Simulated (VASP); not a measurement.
# Pt₁₂H: convergence, harmonic vibrations of an adsorbate

Pt₁₂H, slab, 13 atoms in the cell. PBE, harmonic vibrations; PAW potentials Pt, H (PBE set). VASP 6.6.1.

Wanted: frequencies followed through the series within 15 cm⁻¹.

Atoms left free: the adsorbate.

Frequencies followed through the series: the series on displacements ran at EDIFF 1e-05, whose force noise it holds too.

The series start from Electronic threshold EDIFF (eV): 1e-6; Force threshold of the relaxation (eV/Å): -0.02; Displacement POTIM (Å): 0.015; Displacements per direction (NFREE): 2. Each series keeps the choices made before it, and each single choice may use up half of a tolerance. Times cover all steps of a run.

## Electronic threshold EDIFF (eV)

| Electronic threshold EDIFF (eV) | Frequencies followed through the series, largest deviation (cm⁻¹) | Time (s) |
|---|---|---|
| 0.0001 | 16 | 1112 |
| 1e-5 | 6 | 1143 |
| 1e-6 | 4 | 1176 |
| 1e-7 (reference) | 0 | 1184 |

Chosen: 1e-5, the loosest value from which every tighter one stays within half of the tolerance.

## Force threshold of the relaxation (eV/Å)

| Force threshold of the relaxation (eV/Å) | Frequencies followed through the series, largest deviation (cm⁻¹) | Time (s) |
|---|---|---|
| -0.1 | 139 | 293 |
| -0.05 | 63 | 653 |
| -0.02 | 3 | 1143 |
| -0.01 (reference) | 0 | 875 |

Chosen: -0.02.

The chosen value ran slower here than the next tighter one.

## Displacement POTIM (Å)

| Displacement POTIM (Å) | Frequencies followed through the series, largest deviation (cm⁻¹) | Time (s) |
|---|---|---|
| 0.015 | 0 | 1143 |
| 0.005 | 6 | 1128 |
| 0.04 | 7 | 1118 |

Chosen: 0.015; no other choice that stays within half of the tolerance saves 30 % of the time.

## Displacements per direction (NFREE)

| Displacements per direction (NFREE) | Frequencies followed through the series, largest deviation (cm⁻¹) | Time (s) |
|---|---|---|
| 1 | 10 | 1094 |
| 2 | 6 | 1143 |
| 4 (reference) | 0 | 1171 |

Chosen: 2.

## All choices together

| Input | Frequencies followed through the series, largest deviation (cm⁻¹) | Time (s) |
|---|---|---|
| program defaults (naive) | 9 | 1118 |
| chosen settings | 6 | 1143 |
| reference settings throughout | 0 | 1021 |

The tolerance is met.

Values of the reference run: Frequencies followed through the series: 1166, 698.3, 546.3 cm⁻¹.

## The input

INCAR.step1:
```
SYSTEM = HPt12
PREC = Accurate ; ENCUT = 250
EDIFF = 1E-7 ; ISMEAR = 1
SIGMA = 0.1 ; LREAL = .False.
LASPH = .True. ; NELM = 100
ALGO = Normal ; LWAVE = .False.
LCHARG = .False. ; KPAR = 2
IBRION = 2 ; NSW = 100
ISIF = 2 ; EDIFFG = -0.02
POTIM = 0.5
```

INCAR.step2:
```
SYSTEM = HPt12
PREC = Accurate ; ENCUT = 250
EDIFF = 1E-5 ; ISMEAR = 1
SIGMA = 0.1 ; LREAL = .False.
LASPH = .True. ; NELM = 100
ALGO = Normal ; LWAVE = .False.
LCHARG = .False. ; KPAR = 2
IBRION = 5 ; NFREE = 2
POTIM = 0.015 ; NSW = 1
```

KPOINTS:
```
k-points
0
Gamma
  4 4 1
```

POSCAR.step1:
```
HPt12
1.0
    6.3368800000      0.0000000000      0.0000000000
    3.1684400000      4.4808508196      0.0000000000
    0.0000000000      0.0000000000     19.6508508196
Pt H
12 1
Selective dynamics
Direct
    0.0000000000      0.0000000000      0.3053302910  F F F
    0.5000000000      0.0000000000      0.3053302910  F F F
    0.0000000000      0.5000000000      0.3053302910  F F F
    0.5000000000      0.5000000000      0.3053302910  F F F
   -0.2500000000      0.5000000000      0.4193419148  T T T
    0.2500000000      0.5000000000      0.4193419148  T T T
   -0.2500000000      1.0000000000      0.4193419148  T T T
    0.2500000000      1.0000000000      0.4193419148  T T T
    0.0000000000      0.0000000000      0.5333535385  T T T
    0.5000000000      0.0000000000      0.5333535385  T T T
    0.0000000000      0.5000000000      0.5333535385  T T T
    0.5000000000      0.5000000000      0.5333535385  T T T
    0.1875000000      0.1250000000      0.5587977294  T T T
```

POSCAR.step2:
```
HPt12
1.0
    6.3368800000      0.0000000000      0.0000000000
    3.1684400000      4.4808508196      0.0000000000
    0.0000000000      0.0000000000     19.6508508196
Pt H
12 1
Selective dynamics
Direct
    0.0000000000      0.0000000000      0.3053302910  F F F
    0.5000000000      0.0000000000      0.3053302910  F F F
    0.0000000000      0.5000000000      0.3053302910  F F F
    0.5000000000      0.5000000000      0.3053302910  F F F
    0.7624702273      0.4768063886      0.4151884765  F F F
    0.2607233841      0.4768063886      0.4151884765  F F F
    0.7613477935      0.9773044129      0.4225354979  F F F
    0.2623625825      0.9752748350      0.4119502135  F F F
    0.0325308685      0.9975390420      0.5297602197  F F F
    0.4699300895      0.9975390420      0.5297602197  F F F
    0.9780833048      0.5438333905      0.5276154728  F F F
    0.5180564498      0.4638871004      0.5247399904  F F F
    0.1510539754      0.1978920492      0.5768516035  T T T
```

Commands (each step's output is kept before the next begins):
```
cat potpaw_PBE.64/Pt/POTCAR potpaw_PBE.64/H/POTCAR > POTCAR
cp INCAR.step1 INCAR
cp POSCAR.step1 POSCAR
mpirun -np 8 vasp_std > vasp.out
# POSCAR: the relaxed cell, only the named atoms free
cp INCAR.step2 INCAR
cp POSCAR.step2 POSCAR
mpirun -np 8 vasp_std > vasp.out
```

The naive input happens to agree within the tolerance here, in 1118 s.

Limits: the slab is thin and the surface cell small, so the value carries both errors.

The chosen input took VASP 6.6.1 1143 s on 8 cores (Intel Xeon 6975P-C (Granite Rapids)), a shared host.

## An input that fails: forces noisier than the displacements they should show

It runs to its end, but against the unchanged starting input it is off by 66 cm⁻¹ in the frequencies followed through the series.

Changes against the starting input:
```
(step 2)
- EDIFF = 1e-06
+ EDIFF = 0.01
```
